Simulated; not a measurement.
wurtzite-structured AcTe

Level of theory: DFT, PBE, scalar-relativistic, no spin polarisation; plane waves to 600 eV with PAW datasets, Γ-centred 8×8×4 mesh, 0.05 eV Gaussian smearing. The datasets are the program's generated set soft_2.

```
CELL_PARAMETERS angstrom
4.58950 0.00000 0.00000
-2.29475 3.97462 0.00000
0.00000 0.00000 10.36368
ATOMIC_POSITIONS crystal
Ac 0.66667 0.33333 0.96727
Ac 0.33333 0.66667 0.46727
Te 0.66667 0.33333 0.65793
Te 0.33333 0.66667 0.15793
```

The start was a prototype's sites filled with these elements, not a measured cell.

The geometry was relaxed with PBE and stays fixed; the gap of the first row includes a band path, the others are on their meshes. A negative pressure means that the level wants a smaller cell.

```csv
level,k-mesh,gap (eV),P (GPa),f electrons (Löwdin),rough cost (core-min)
PBE,8×8×4,metal,0.0,0.35,–
```

**Question.** One more run on this cell gave a gap of zero (metallic), a pressure of -1.5 GPa. Which level was it?
A. LDA (8×8×4)
B. PBEsol (8×8×4)
C. PBE with spin–orbit coupling (8×8×4)
D. r²SCAN (8×8×4)

**Answer.** B.

**Question.** One more run on this cell gave a gap of zero (metallic), a pressure of -2.4 GPa. Which level was it?
A. r²SCAN (8×8×4)
B. PBEsol (8×8×4)
C. LDA (8×8×4)
D. PBE with spin–orbit coupling (8×8×4)

**Answer.** C.

The levels offered and not asked for:
| level | k-mesh | gap (eV) | P (GPa) | f electrons (Löwdin) | rough cost (core-min) |
| --- | --- | --- | --- | --- | --- |
| PBE with spin–orbit coupling | 8×8×4 | metal | -0.1 | 0.32 | 9 |
| r²SCAN | 8×8×4 | metal | 0.1 | 0.35 | 1.9 |

**Why the levels differ.**

To first order a pressure P at this geometry moves the equilibrium volume by ΔV/V ≈ P/B0, with B0 = 21 GPa from PBE's equation of state: PBE with spin–orbit coupling −0.11/21.2 = −0.5 %, about 47.0 Å³/atom; r²SCAN 0.14/21.2 = +0.6 %, about 47.6 Å³/atom; PBEsol −1.54/21.2 = −7.2 %, about 43.8 Å³/atom; LDA −2.35/21.2 = −11.1 %, about 42.0 Å³/atom (from 47.26). These are estimates, not relaxations, and those over 6 % overshoot where the cell shrinks, since it stiffens.

The pressures rise from LDA over PBEsol to PBE. The gradient terms favour an uneven density and so weaken the binding; PBEsol's are smaller than PBE's, and LDA has none.

Pressures are a third of the stress tensor's trace; costs are rough, on shared cores.
